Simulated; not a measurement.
Antifluorite Mg2Ge, relaxed with r2SCAN in a PAW code. Space group Fm-3m (No. 225), cubic; conventional cell a = 6.366 Å, 21.50 Å³ an atom. Ge is surrounded by 8 Mg at 2.76 Å; Mg is surrounded by 4 Ge at 2.76 Å.

The axes x, y and z are those of this cell:
```xyz
3
Lattice="0.0000 3.1831 3.1831 3.1831 0.0000 3.1831 3.1831 3.1831 0.0000" Properties=species:S:1:pos:R:3 pbc="T T T"
Ge    0.0000    0.0000    0.0000
Mg    1.5916    1.5916    1.5916
Mg    4.7747    4.7747    4.7747
```

Unstrained: The r2SCAN gap is indirect, 0.438 eV (Γ to X), below the direct gap of 1.669 eV at Γ. With HSE06 the valence top lies at Γ and the conduction bottom at X, 0.512 eV higher; the smallest vertical gap, at Γ, is 1.752 eV. Meshes: r2SCAN 8×8×8, HSE06 6×6×6. Strains are changes of length per length, and xy shears are angles. After each strain the atoms were relaxed again with r2SCAN within the symmetry that the strain leaves, so tilts or polar shifts that break it weren't tested; points keep the names that they have in the unstrained zone. No spin polarisation and no zero-point or thermal motion.

Q: Apply biaxial -3.61 % in x and y, z held. How far does the gap move, against the unstrained cell?

A: r2SCAN: the gap goes from 0.438 to 0.257 eV (-0.181 eV); with r2SCAN the top three valence levels at Γ, degenerate before, become 2+1 from the top over 189 meV. HSE06: the gap goes from 0.512 to 0.336 eV (-0.176 eV). The r2SCAN energy rises by 27.8 meV an atom.

Q: Apply xy shear, engineering strain (angle) +3.2 %. How far does the gap move, against the unstrained cell?

A: r2SCAN: the gap goes from 0.438 to 0.268 eV (-0.170 eV); with r2SCAN the top three valence levels at Γ, degenerate before, become 1+1+1 from the top over 179 meV. HSE06: the gap goes from 0.512 to 0.342 eV (-0.170 eV). The r2SCAN energy rises by 3.3 meV an atom.

Q: Apply uniaxial -4.58 % along [111], other directions held. How far does the gap move, against the unstrained cell?

A: r2SCAN: the gap goes from 0.438 to 0.139 eV (-0.299 eV); so small a gap is at the limit of these settings; with r2SCAN the top three valence levels at Γ, degenerate before, become 1+2 from the top over 285 meV. HSE06: the gap goes from 0.512 to 0.220 eV (-0.292 eV). The r2SCAN energy rises by 18.8 meV an atom.

Spin-orbit coupling is left out.

The meshes of the hybrids are coarse, so their gaps aren't converged to the digits shown.

The splittings at Γ are without spin-orbit coupling, which regroups them where it is of like size or larger.

Wall-clock times with 3 atoms in the input: r2SCAN single point (4 runs), 1.4 to 8.4 s each; HSE06 single point (4 runs), 25 to 71 s each. They ran on 4 threads of Intel Xeon 6975P-C (Granite Rapids), where recorded. Each time covers all that its run computed. Some hosts were shared with other jobs. The program was a development build.
